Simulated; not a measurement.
What a trial cell of Cd₄Sb₂O relaxes into

Level of theory: DFT PBE, scalar-relativistic, plane waves, PAW. Cutoff 420 eV, Gaussian smearing, Γ-centred meshes. Cell and atoms relax first on a coarse mesh, the cell is then made exact in the group found at 0.06 to 0.08 Å, and last on a converged mesh; the steps can't lower the symmetry of their start. No spin polarisation.

A trial structure of Cd₄Sb₂O was built thus: species swapped into a database cell of MnBi2Te4 (R-3m, No. 166), with O on the Mn sites, Sb on the Bi sites and Cd on the Te sites. Its size is a rough estimate.

```xyz
7
Lattice="2.0028 1.1563 12.5284 -2.0028 1.1563 12.5284 0.0000 -2.3127 12.5284" Properties=species:S:1:pos:R:3 pbc="T T T"
Cd    0.0000    0.0000   32.5881
Cd    0.0000    0.0000    4.9972
Cd    0.0000    0.0000   26.4593
Cd    0.0000    0.0000   11.1260
Sb    0.0000    0.0000   21.6751
Sb    0.0000    0.0000   15.9102
O     0.0000    0.0000    0.0000
```

Formation energies are uncorrected and refer to the elements' standard structures at the same level (O₂ as a molecule).

**Question.** Which structure results?

**Answer.** The symmetry stays R-3m (No. 166). The volume per atom shrinks by 9.9 %, from 24.9 to 22.4 Å³. The shortest distance goes from 2.70 Å (Cd–O) to 2.44 Å (Cd–O). The ratio c/a of the conventional cell changes by a factor of 1.26. Conventional cell: a = 3.580 Å, c = 42.421 Å. Around Cd on its first site lie 3 Cd at 3.00 Å, 3 Sb at 3.13 Å and 6 Cd at 3.58 Å; Cd on its second site is surrounded by 3 O at 2.44 Å and 3 Sb at 3.12 Å; Sb is surrounded by 6 Cd at 3.12–3.13 Å and 6 Sb at 3.58 Å; around O lie 6 Cd at 2.44 Å.

```
Cd Sb O
1.0
     1.78983    1.03336   14.14049
    -1.78983    1.03336   14.14049
     0.00000   -2.06671   14.14049
Cd Sb O
4 2 1
Direct
  0.85889 0.85889 0.85889
  0.14111 0.14111 0.14111
  0.69730 0.69730 0.69730
  0.30270 0.30270 0.30270
  0.58092 0.58092 0.58092
  0.41908 0.41908 0.41908
  0.00000 0.00000 0.00000
```

**Question.** How does it come out in energy, and is it a metal?

**Answer.** The energy over the elements is −0.17 eV/atom and the gap on the 12×12×12 mesh of the 7-atom cell is 0 eV (a metal).

The last run used Gaussian smearing of 0.10 eV. Spin–orbit coupling, which can matter for Sb, is left out. A structure relaxed within its symmetry needn't be a true minimum. Another cell of the same search, in I4/mmm, lies 16 meV/atom lower, so this cell isn't the stable form at this level.

Run times: 3 of the runs behind this (PBE cell relaxation; inputs of 7 atoms) took 72 s to 14 min of wall time each, on one thread of Arm Neoverse V2. Launch command: `dft run input.yaml --threads 1 --pin off --max-ram 2560MiB --backend cpu --events-out ev --progress --plain --runs-dir out`. The hosts were shared with other jobs. The program was a development build.
